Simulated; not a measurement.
# Ca2HN: a short molecular-dynamics run

What does Ca2HN do over 60 steps of 0.4 fs under a Langevin thermostat at 300 K? The cell is a distorted structure of 16 atoms, taken as it stands, without a relaxation.

Program: an electronic-structure code. Level of theory: DFT PBE, plane waves, PAW, scalar-relativistic, no spin polarisation. These are calculated values, not measurements.

## (1) The system as given

The cell holds 16 atoms (Ca8H4N4): a = 7.074 Å, b = 7.210 Å, c = 7.038 Å, α = 59.70°, β = 59.67°, γ = 59.37°.

Coordinates:

```
H Ca N
1.0
     0.05362    4.96000    5.04396
     5.07925   -0.01969    5.11727
     4.99920    4.95326    0.06036
H Ca N
4 8 4
Direct
  0.01181 0.00982 0.99222
  0.49414 0.00242 0.00557
  0.01021 0.99899 0.49295
  0.99271 0.49946 0.00463
  0.23550 0.25322 0.24716
  0.23896 0.75033 0.75353
  0.25374 0.24761 0.75928
  0.74235 0.25608 0.76138
  0.76102 0.25596 0.23692
  0.74880 0.74300 0.75116
  0.24876 0.74211 0.26068
  0.75011 0.74650 0.25084
  0.49320 0.49194 0.49633
  0.00439 0.50286 0.49295
  0.50084 0.49680 0.00181
  0.49910 0.01115 0.49532
```

## (2) Molecular dynamics

Contents of input.yaml:

```yaml
crystal:
  lattice:
    - [0.053615, 4.960003, 5.043957]
    - [5.079252, -0.019694, 5.117267]
    - [4.999196, 4.953256, 0.060362]
  atoms:
    - { symbol: H, position: [0.011812, 0.00982, 0.992224] }
    - { symbol: H, position: [0.494137, 0.002417, 0.005567] }
    - { symbol: H, position: [0.010214, 0.998995, 0.492953] }
    - { symbol: H, position: [0.992706, 0.499465, 0.004628] }
    - { symbol: Ca, position: [0.235495, 0.253219, 0.247159] }
    - { symbol: Ca, position: [0.238958, 0.75033, 0.753526] }
    - { symbol: Ca, position: [0.253742, 0.247607, 0.759278] }
    - { symbol: Ca, position: [0.742353, 0.256083, 0.761383] }
    - { symbol: Ca, position: [0.761021, 0.255958, 0.236924] }
    - { symbol: Ca, position: [0.7488, 0.743, 0.751162] }
    - { symbol: Ca, position: [0.248756, 0.742113, 0.260679] }
    - { symbol: Ca, position: [0.750109, 0.746495, 0.250837] }
    - { symbol: "N", position: [0.493201, 0.491937, 0.496326] }
    - { symbol: "N", position: [0.004387, 0.502858, 0.492952] }
    - { symbol: "N", position: [0.500836, 0.496797, 0.001812] }
    - { symbol: "N", position: [0.499098, 0.01115, 0.49532] }
kpoints:
  mp_grid: { grid: [3, 3, 3] }
magnetization:
  spin_polarized: false
scf:
  occupations: { method: fermi_dirac, width: 0.05 }
  algorithm: direct_min
hamiltonian:
  pseudopotentials: { kind: paw }
  xc: pbe
basis:
  ecutwfc: 420
md:
  timestep: 0.4
  n_steps: 60
  ensemble: nvt_langevin
  temperature: 300.0
  initial_velocities: maxwell_boltzmann
  seed: 908647
```

Started as:

```console
dft run input.yaml --threads 2 --pin off --max-ram 2560MiB --backend cpu --events-out ev --progress --plain --runs-dir out
```

Log, shortened:

```text
Warning: md: disabling space-group detection — thermal motion breaks the input geometry's symmetry, so no spatial operation reduces the k-mesh or symmetrises the density; time reversal is kept, so that k and −k are solved as one point where they differ and the mesh holds both, and exact [...]
Warning: RAYON_NUM_THREADS=2 ignored (pool sized by the plan → 2); use --threads N
[...]
Pseudopotentials: kind: paw
Pseudopotential: H, paw, valence charge 1, recommended cutoff 420 eV (normal), H.paw
Pseudopotential: Ca, paw, valence charge 10, recommended cutoff 420 eV (normal), Ca.paw
Pseudopotential: N, paw, valence charge 5, recommended cutoff 420 eV (normal), N.paw
Functional definition: PBE
[...]
Crystal: 16 atoms, lattice volume = 251.405 Å³
Basis set: ecut = 420 eV, 4933 PW (Γ), exchange–correlation on 96×100×96 points (8 copies of the dense FFT grid, shifted against one another)
Bands: 68, of which v1, the nominal top of the filled ones, is band 52 counted from 1 (51 counted from 0)
Symmetry: 1 space group operations
k-points: 14 of 27 (time reversal used)
[...]
SCF iter   1: F=—  HF=-16144.004881 eV  |F-HF|=—  |Δ(HF+E_count)|=         —  Δρ=3.04e-3  dr2=5.71e-2  ethr=1.77e-3  ⟨swp⟩=16.6  Hψ=5635  notcnv=0
[...]
NSCF: frozen V_eff on 14 k-points
md step     0: t =     0.00 fs  T =   281.3 K  F+E_penalty+E_count = -16144.00956767 eV  E_kin = 0.581670 eV  (8 SCF iters)
[...]
md step     2: t =     0.80 fs  T =   255.1 K  F+E_penalty+E_count = -16143.98012624 eV  E_kin = 0.527576 eV  (7 SCF iters)
[...]
md step     4: t =     1.60 fs  T =   252.9 K  F+E_penalty+E_count = -16143.95578007 eV  E_kin = 0.523072 eV  (8 SCF iters)
[...]
md step     6: t =     2.40 fs  T =   252.9 K  F+E_penalty+E_count = -16143.94022370 eV  E_kin = 0.523108 eV  (5 SCF iters)
[...]
md step     8: t =     3.20 fs  T =   251.6 K  F+E_penalty+E_count = -16143.93250368 eV  E_kin = 0.520288 eV  (5 SCF iters)
md step     9: t =     3.60 fs  T =   254.1 K  F+E_penalty+E_count = -16143.93125909 eV  E_kin = 0.525486 eV  (5 SCF iters)
md step    10: t =     4.00 fs  T =   255.2 K  F+E_penalty+E_count = -16143.93192195 eV  E_kin = 0.527811 eV  (6 SCF iters)
```

## (3) The log goes on

Output, continued, shortened:

```text
md step    11: t =     4.40 fs  T =   252.7 K  F+E_penalty+E_count = -16143.93491618 eV  E_kin = 0.522700 eV  (5 SCF iters)
[...]
md step    23: t =     9.20 fs  T =   421.3 K  F+E_penalty+E_count = -16144.16406401 eV  E_kin = 0.871299 eV  (5 SCF iters)
[...]
md step    35: t =    14.00 fs  T =   675.8 K  F+E_penalty+E_count = -16144.70805414 eV  E_kin = 1.397644 eV  (5 SCF iters)
[...]
md step    47: t =    18.80 fs  T =  1026.0 K  F+E_penalty+E_count = -16145.39786723 eV  E_kin = 2.121845 eV  (4 SCF iters)
[...]
md step    59: t =    23.60 fs  T =  1147.1 K  F+E_penalty+E_count = -16145.94759814 eV  E_kin = 2.372390 eV  (4 SCF iters)
[...]
md step    60: t =    24.00 fs  T =  1140.1 K  F+E_penalty+E_count = -16145.97922652 eV  E_kin = 2.357967 eV  (6 SCF iters)
NSCF: frozen V_eff on 14 k-points
[...]
SCF converged after 6 iterations
Stability not checked: this state was not tested for a lower state beside it, because a direct minimisation reached the state, and no test of it is asked (direct_minimisation; see scf.lower_state_search)
Free energy (F): -16145.979227 eV
[...]
E sigma→0 (E₀):  -16145.979221 eV
Entropy (-TS):   -0.000012 eV (-0.001 meV/atom)
Fermi energy:    7.719700 eV
[...]
--- Forces (eV/Å), atoms counted from 1 ---
  atom   1  H      0.07862719     0.25578879     0.06552428
  atom   2  H      0.19918109     0.05404787    -0.16812855
  atom   3  H     -0.13619584    -0.07775027     0.05891438
  atom   4  H     -0.06640384    -0.14181313    -0.09921858
  atom   5  Ca     0.64723601     1.26041746     1.27124286
  atom   6  Ca    -0.45560962     1.08993215     0.84028541
  atom   7  Ca    -1.25469562    -1.05504840     0.55890212
  atom   8  Ca     0.31275185     0.17998580     0.20927237
[...]
--- Band table (eV; the first three rows and the last of 14) ---
[...]
--- MD trajectory: 60 steps, t = 0.0 → 24.0 fs ---
  final state: T = 1140.1 K   F+E_penalty+E_count = -16145.97922652 eV   E_kin = 2.357967 eV
```

It took 13 min on 2 threads of an x86-64 CPU, shared host; peak memory 1.1 GiB.

## (4) What the atoms did

One step in 4; energies are changes from step 0; msd is the mean square displacement from the start, the centre of mass held:

```tsv
time (fs)	T (K)	potential energy change (meV/atom)	msd H (Å²)	msd N (Å²)	msd Ca (Å²)
0.0	281	0.0	0.000	0.000	0.000
1.6	253	3.4	0.002	0.000	0.000
3.2	252	4.8	0.007	0.001	0.000
4.8	265	4.3	0.015	0.001	0.000
6.4	297	1.7	0.024	0.002	0.001
8.0	380	-3.7	0.032	0.003	0.001
9.6	444	-12.0	0.037	0.005	0.001
11.2	520	-22.3	0.041	0.007	0.002
12.8	606	-34.0	0.043	0.010	0.003
14.4	690	-47.0	0.042	0.012	0.005
16.0	769	-61.1	0.039	0.015	0.007
17.6	933	-75.9	0.036	0.019	0.009
19.2	1033	-90.3	0.032	0.022	0.012
20.8	1073	-103.2	0.030	0.025	0.016
22.4	1118	-114.3	0.029	0.028	0.020
24.0	1140	-123.1	0.032	0.031	0.025
```

time (fs), T (K) and a bar:
```
      0.0        281 #
      1.2        245 
      2.0        254 
      3.2        252 
      4.0        255 
      5.2        283 #
      6.4        297 ##
      7.2        331 ###
      8.4        383 #####
      9.2        421 ######
     10.4        477 ########
     11.6        543 ##########
     12.4        594 ############
     13.6        656 ##############
     14.8        705 ###############
     15.6        754 #################
     16.8        857 #####################
     17.6        933 #######################
     18.8       1026 ##########################
     20.0       1036 ###########################
     20.8       1073 ############################
     22.0       1090 ############################
     22.8       1136 ##############################
     24.0       1140 ##############################
```

Pair distribution over the second half of the run:

```tsv
r (Å)	g H–Ca	g Ca–N
0.68	0.00	0.00
0.84	0.00	0.00
1.00	0.00	0.00
1.16	0.00	0.00
1.32	0.00	0.00
1.48	0.00	0.00
1.64	0.00	0.00
1.80	0.00	0.00
1.96	0.00	0.00
2.12	0.00	0.00
2.28	0.71	2.78
2.44	6.36	8.15
2.60	5.90	4.01
2.76	1.93	0.71
```

First peaks of g(r) (not always the tallest), and, where a minimum follows, the mean number of second-named atoms round a first-named one up to the next minimum:

```tsv
pair	peak (Å)	height	minimum (Å)	neighbours
Ca–N	2.44	8.2	-	-
```

## (5) Positions and forces

Positions (Å) and forces (eV/Å):

```xyz
16
Lattice="0.054 4.960 5.044 5.079 -0.020 5.117 4.999 4.953 0.060" Properties=species:S:1:pos:R:3:forces:R:3 pbc="T T T" time_fs=4.0 T=255 dE=0.0776
H     5.024    5.082    0.050   -0.062   -0.286    0.046
H     0.147    2.510    2.545   -0.236   -0.050   -0.082
H     7.500    2.412    5.181    0.128    0.089   -0.041
H     2.594    4.909    7.603    0.045    0.058    0.068
Ca    2.537    2.386    2.481    1.829    2.323    1.885
Ca    7.582    4.892    5.094   -1.388    1.757    1.941
Ca    5.085    5.021    2.596   -2.256   -1.846    1.559
Ca    5.148    7.438    5.105    1.185   -1.444    1.471
Ca    2.533    4.934    5.167    1.708   -1.469   -2.337
Ca    7.566    7.430    7.618   -1.336   -1.916   -1.281
Ca    5.079    2.499    5.073   -1.720    1.404   -1.535
Ca    5.078    4.947    7.621    1.912    1.533   -1.370
N     4.994    4.926    5.044    0.530    0.304    0.325
N     5.033    2.461    2.606    0.120   -0.134   -0.295
N     2.565    2.508    5.091   -0.205   -0.407    0.143
N     2.554    4.940    2.593   -0.255    0.084   -0.496
16
Lattice="0.054 4.960 5.044 5.079 -0.020 5.117 4.999 4.953 0.060" Properties=species:S:1:pos:R:3:forces:R:3 pbc="T T T" time_fs=8.0 T=380 dE=-0.0597
H     5.016    5.140   -0.058   -0.069   -0.450    0.249
H     0.204    2.542    2.576   -0.337   -0.140   -0.151
H     7.499    2.366    5.183    0.093    0.194   -0.022
H     2.586    4.886    7.621    0.073    0.147    0.040
Ca    2.551    2.396    2.465    1.784    2.282    1.904
Ca    7.568    4.888    5.104   -1.290    1.732    1.933
Ca    5.094    5.023    2.605   -2.259   -1.786    1.467
Ca    5.156    7.417    5.120    1.139   -1.262    1.366
Ca    2.551    4.922    5.161    1.536   -1.369   -2.288
Ca    7.558    7.435    7.610   -1.267   -1.930   -1.189
Ca    5.064    2.489    5.072   -1.638    1.475   -1.507
Ca    5.077    4.953    7.617    1.920    1.476   -1.328
N     4.989    4.956    5.057    0.564    0.160    0.201
N     5.054    2.467    2.587   -0.015   -0.023   -0.179
N     2.572    2.529    5.118   -0.113   -0.472    0.021
N     2.542    4.951    2.577   -0.119   -0.033   -0.517
16
Lattice="0.054 4.960 5.044 5.079 -0.020 5.117 4.999 4.953 0.060" Properties=species:S:1:pos:R:3:forces:R:3 pbc="T T T" time_fs=12.0 T=572 dE=-0.4482
H     4.997    5.119   -0.129   -0.070   -0.388    0.373
H     0.199    2.569    2.591   -0.288   -0.217   -0.180
H     7.525    2.360    5.176    0.017    0.213   -0.009
H     2.553    4.901    7.641    0.135    0.155   -0.022
Ca    2.575    2.414    2.449    1.592    2.175    1.877
Ca    7.552    4.889    5.119   -1.149    1.659    1.846
Ca    5.093    5.022    2.620   -2.173   -1.688    1.327
Ca    5.170    7.393    5.142    1.030   -0.978    1.181
Ca    2.576    4.905    5.145    1.270   -1.180   -2.140
Ca    7.546    7.430    7.601   -1.125   -1.816   -1.032
Ca    5.040    2.487    5.066   -1.468    1.376   -1.416
Ca    5.083    4.961    7.608    1.838    1.347   -1.243
N     4.985    4.986    5.078    0.556   -0.044    0.056
N     5.077    2.475    2.567   -0.213    0.078    0.010
N     2.578    2.546    5.148    0.031   -0.530   -0.159
N     2.523    4.961    2.554    0.018   -0.162   -0.468
16
Lattice="0.054 4.960 5.044 5.079 -0.020 5.117 4.999 4.953 0.060" Properties=species:S:1:pos:R:3:forces:R:3 pbc="T T T" time_fs=16.0 T=769 dE=-0.9774
H     4.957    5.054   -0.146   -0.025   -0.222    0.383
H     0.151    2.573    2.600   -0.157   -0.232   -0.203
H     7.574    2.382    5.172   -0.086    0.167   -0.015
H     2.538    4.942    7.650    0.132    0.100   -0.065
Ca    2.604    2.440    2.438    1.324    1.966    1.779
Ca    7.532    4.894    5.142   -0.961    1.536    1.647
Ca    5.084    5.011    2.635   -1.982   -1.530    1.133
Ca    5.191    7.367    5.166    0.837   -0.610    0.931
Ca    2.606    4.883    5.121    0.939   -0.886   -1.904
Ca    7.536    7.418    7.592   -0.916   -1.607   -0.794
Ca    5.007    2.492    5.055   -1.209    1.173   -1.268
Ca    5.096    4.972    7.597    1.655    1.162   -1.071
N     4.982    5.019    5.095    0.540   -0.338   -0.077
N     5.099    2.481    2.550   -0.418    0.169    0.246
N     2.585    2.554    5.180    0.186   -0.556   -0.378
N     2.498    4.964    2.527    0.140   -0.294   -0.345
16
Lattice="0.054 4.960 5.044 5.079 -0.020 5.117 4.999 4.953 0.060" Properties=species:S:1:pos:R:3:forces:R:3 pbc="T T T" time_fs=20.0 T=1036 dE=-1.5514
H     4.925    4.945   -0.109    0.021    0.022    0.258
H     0.073    2.526    2.593    0.019   -0.114   -0.206
H     7.613    2.434    5.155   -0.145    0.054    0.005
H     2.562    5.023    7.647    0.025   -0.046   -0.087
Ca    2.638    2.472    2.435    0.988    1.661    1.570
Ca    7.508    4.905    5.175   -0.736    1.349    1.304
Ca    5.065    4.994    2.653   -1.646   -1.304    0.874
Ca    5.214    7.343    5.194    0.602   -0.208    0.590
Ca    2.634    4.857    5.090    0.599   -0.525   -1.572
Ca    7.527    7.398    7.580   -0.650   -1.310   -0.476
Ca    4.968    2.499    5.037   -0.849    0.933   -1.021
Ca    5.114    4.989    7.582    1.372    0.873   -0.818
N     4.986    5.044    5.112    0.463   -0.662   -0.185
N     5.118    2.488    2.532   -0.616    0.206    0.523
N     2.592    2.553    5.212    0.317   -0.534   -0.645
N     2.480    4.963    2.496    0.235   -0.394   -0.114
16
Lattice="0.054 4.960 5.044 5.079 -0.020 5.117 4.999 4.953 0.060" Properties=species:S:1:pos:R:3:forces:R:3 pbc="T T T" time_fs=24.0 T=1140 dE=-1.9697
H     4.899    4.832   -0.034    0.079    0.256    0.066
H    -0.024    2.455    2.567    0.199    0.054   -0.168
H     7.613    2.492    5.122   -0.136   -0.078    0.059
H     2.588    5.083    7.640   -0.066   -0.142   -0.099
Ca    2.672    2.509    2.438    0.647    1.260    1.271
Ca    7.481    4.923    5.210   -0.456    1.090    0.840
Ca    5.041    4.975    2.673   -1.255   -1.055    0.559
Ca    5.239    7.319    5.222    0.313    0.180    0.209
Ca    2.661    4.826    5.053    0.257   -0.144   -1.169
Ca    7.521    7.374    7.568   -0.406   -0.978   -0.158
Ca    4.928    2.509    5.013   -0.403    0.687   -0.711
Ca    5.137    5.009    7.567    0.984    0.550   -0.546
N     4.997    5.059    5.131    0.316   -0.931   -0.286
N     5.124    2.499    2.516   -0.723    0.183    0.769
N     2.599    2.544    5.229    0.345   -0.482   -0.876
N     2.465    4.959    2.459    0.305   -0.451    0.239
```

## (6) Summary of results

```
                             quantity                           value
                               length              60 steps of 0.4 fs
     temperature, first and last step                  281 and 1140 K
             temperature, second half  mean 906 K, from 572 to 1154 K
        potential energy, second half     -78 meV/atom from the start
mean square displacement, second half   H 0.036, N 0.020, Ca 0.011 Å²
```

In words: Against a set 300 K the second half averages 906 K, going from 572 to 1140 K over that half; the potential energy of that half lies 78 meV/atom under the start, so the atoms have moved to lower-lying arrangements, and the energy set free heats the cell. The farthest move is 0.34 Å, against a mean nearest distance of 2.4 Å at the start: no atom has changed site so far. Settings off the usual here: scf.algorithm. A run of 24 fs with 16 atoms shows the motion but fixes no equilibrium value. The nuclei move classically, without zero-point motion, which matters most for hydrogen.
